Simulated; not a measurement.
input.yaml

```yaml
crystal:
  lattice:
    - [2.789799948, 0.0, 0.0]
    - [-1.394899974, 2.4160376264, 0.0]
    - [0.0, 0.0, 4.5276939987]
  atoms:
    - { symbol: Ir, position: [0.3333333333, 0.6666666667, 0.25] }
    - { symbol: Ir, position: [0.6666666667, 0.3333333333, 0.75] }
hamiltonian:
  xc: pbesol
  pseudopotentials:
    kind: paw
    paw:
      Ir: "pseudopotentials/Ir.paw"
basis:
  ecutwfc: 420
  fft_grid_basis: typed
kpoints:
  mp_grid: { grid: [15, 15, 8], shift: [0, 0, 0] }
magnetization:
  spin_polarized: false
scf:
  occupations: { method: fermi_dirac, width: 0.1 }
  lower_state_search: "off"
output:
  stress: true
  write_density: true
  write_potential: true
  elf: true
  volumetric_format: npy
```

Terminal output

```
Warning: the record states the generating functional pbe (its physics header spells it `PBE`), which answers neither for hamiltonian.xc's functional nor for the pbesol family's — results may be inconsistent (PPs are generated against a specific XC)
Engine: dft, aarch64-unknown-linux-gnu
Pseudopotentials: kind: paw
Pseudopotential: Ir, paw, valence charge 17, recommended cutoff 420 eV (normal) 
Functional definition: PBEsol
  exchange = pbesol_x
  correlation = pbesol_c
Crystal: 2 atoms, lattice volume = 30.518 Å³
Basis set: ecut = 420 eV, 603 PW (Γ)
Bands: 21, of which v1, the nominal top of the filled ones, is band 17 counted from 1 (16 counted from 0)
Symmetry: 24 space group operations
Space group: P63/mmc (ITA 194), of the structure as read, at distance tolerance 3.1e-5 Å
k-points: 135 of 1800
Non-local potential: Ir, projectors of the file, l = 0: 3, l = 1: 2, l = 2: 2, l = 3: 1
PAW form: soft (Blöchl's): semilocal exchange-correlation on the pseudo side does not see the compensation charge
PAW frozen core: Ir, regenerated for the run's functional, and the local potential with it (the file was generated under x = pbe(κ = 0.804, μ = 0.2195149727645171), c = pbe(β = 0.06672455060314922))
PAW one-centre angular grid: Ir, 590 points (default); XC on 64 Gauss nodes
Initial density: superposition of atomic densities (neutral atoms: chi_scale 0, normalization atom), corrected by the library's trained network
Initial wavefunctions: pseudopotential atomic-orbital guess
Functional: x = pbesol(κ = 0.804, μ = 0.12345679012345678), c = pbesol(β = 0.046)
SCF iter   1: F=—  HF=-23597.770346 eV  |F-HF|=—  |Δ(HF+E_count)|=         —  Δρ=1.04e-2  dr2=1.98e-2  ethr=1.77e-3  ⟨swp⟩=4.4  Hψ=10727  notcnv=0
SCF iter   2: F=—  HF=-23597.768901 eV  |F-HF|=—  |Δ(HF+E_count)|=   1.44e-3  Δρ=5.74e-3  dr2=5.60e-3  ethr=5.81e-5  ⟨swp⟩=1.6  Hψ=4628  notcnv=0
SCF iter   3: F=—  HF=-23597.768312 eV  |F-HF|=—  |Δ(HF+E_count)|=   5.90e-4  Δρ=6.27e-4  dr2=5.29e-5  ethr=1.65e-5  ⟨swp⟩=2.0  Hψ=3985  notcnv=0
SCF iter   4: F=—  HF=-23597.768329 eV  |F-HF|=—  |Δ(HF+E_count)|=   1.74e-5  Δρ=9.42e-5  dr2=2.10e-6  ethr=1.56e-7  ⟨swp⟩=1.4  Hψ=3019  notcnv=0
iter 5 did not close the SCF: its close was put off for the readings that it lacked (scf_convergence_deferred on its scf_iter line)
SCF iter   5: F=-23597.768329 eV  HF=-23597.768329 eV  |F-HF|=2.75e-8  |Δ(HF+E_count)|=   1.01e-7  Δρ=2.16e-5  dr2=9.16e-8  ethr=6.17e-9  ⟨swp⟩=2.3  Hψ=4051  notcnv=0
SCF iter   6: F=-23597.768329 eV  HF=-23597.768329 eV  |F-HF|=1.03e-9  |Δ(HF+E_count)|=   1.95e-8  Δρ=3.36e-6  dr2=2.90e-9  ethr=2.69e-10  ⟨swp⟩=5.3  Hψ=15834  notcnv=0
SCF 1 converged in 6 iterations: F = -23597.768329 eV  dr2 = 2.90e-9
SCF converged after 6 iterations
Free energy (F): -23597.768329 eV
Harris-Foulkes:  -23597.768329 eV  (|F-HF|=1.03e-9)
Internal energy: -23597.682790 eV  (E = F + TS)
E sigma→0 (E₀):  -23597.725559 eV
Entropy (-TS):   -0.085539 eV (-42.770 meV/atom)
Fermi energy:    23.398356 eV
--- Per-component energies (eV) ---
  E_band       = -239.391199
  E_kinetic    = 1240.245679
  E_local      = -2306.784327  (includes V_loc(G=0)·N_el)
  E_nonlocal   = 151.330727
  E_hartree    = 870.040945
  E_xc         = -530.416584
  E_vxc        = -595.969356  (∫ρ·V_xc dr)
  E_paw        = -18176.884655  (= ΣΔE_a)
  E_vpaw       = -468.294544  (= ΣTr[D̂ρ^β])
  E_aug_tail   = 0.000116  (compensation charges beyond the density's cutoff)
  E_ewald      = -4845.745262
  E_core_change = 0.530570  (= ΣΔE_core)
  E_smearing   = -0.085539  (= −TS)
  E_closure    = 0.000000  (closes the sum)
  Σ components = -23597.768329   (vs F -23597.768329, Δ=0.00e0)
--- Stress (GPa, compression-positive) ---
      -23.957122       0.000000       0.000000
        0.000000     -23.957122       0.000000
        0.000000       0.000000     -24.738640
  P = ⅓ Tr σ = -24.2176 GPa (-242.176 kbar)
--- Band table (eV; the first three rows and the last of 135) ---
  k-point 0: bands = ["-69.3728", "-69.3256", "-26.5079", "-25.9749", "-25.9749", "-25.8959", "-25.8855", "-25.8855", "12.8960", "15.9390", "19.8565", "19.9611", "19.9611", "20.5442", "20.5442", "21.2746", "21.2746", "22.7102", "23.6500", "23.6500", "29.7624"]
  k-point 1: bands = ["-69.3710", "-69.3274", "-26.4854", "-25.9715", "-25.9715", "-25.9200", "-25.8889", "-25.8889", "13.0595", "15.9390", "19.7831", "19.8910", "19.8910", "20.4632", "20.4632", "21.4674", "21.4674", "22.0894", "23.6422", "23.6422", "30.6441"]
  k-point 2: bands = ["-69.3659", "-69.3325", "-26.4209", "-25.9883", "-25.9619", "-25.9619", "-25.8987", "-25.8987", "13.5300", "15.8865", "19.5976", "19.7875", "19.7875", "20.2634", "20.2634", "20.8738", "21.9198", "21.9198", "23.5720", "23.5720", "32.6684"]
  k-point 134: bands = ["-69.3159", "-69.3159", "-26.3749", "-26.3749", "-26.2448", "-26.2448", "-26.0080", "-26.0080", "17.6993", "17.6993", "18.4879", "18.4879", "19.6336", "19.6336", "21.2545", "21.2545", "23.6750", "23.6750", "30.0628", "30.0628", "30.5141"]
```

The PBEsol equation of state behind this (2 atoms in its input) took 2.9 s (wall time) on 2 threads of Arm Neoverse V1. The host was shared, so the time is rough. The program was a development build.
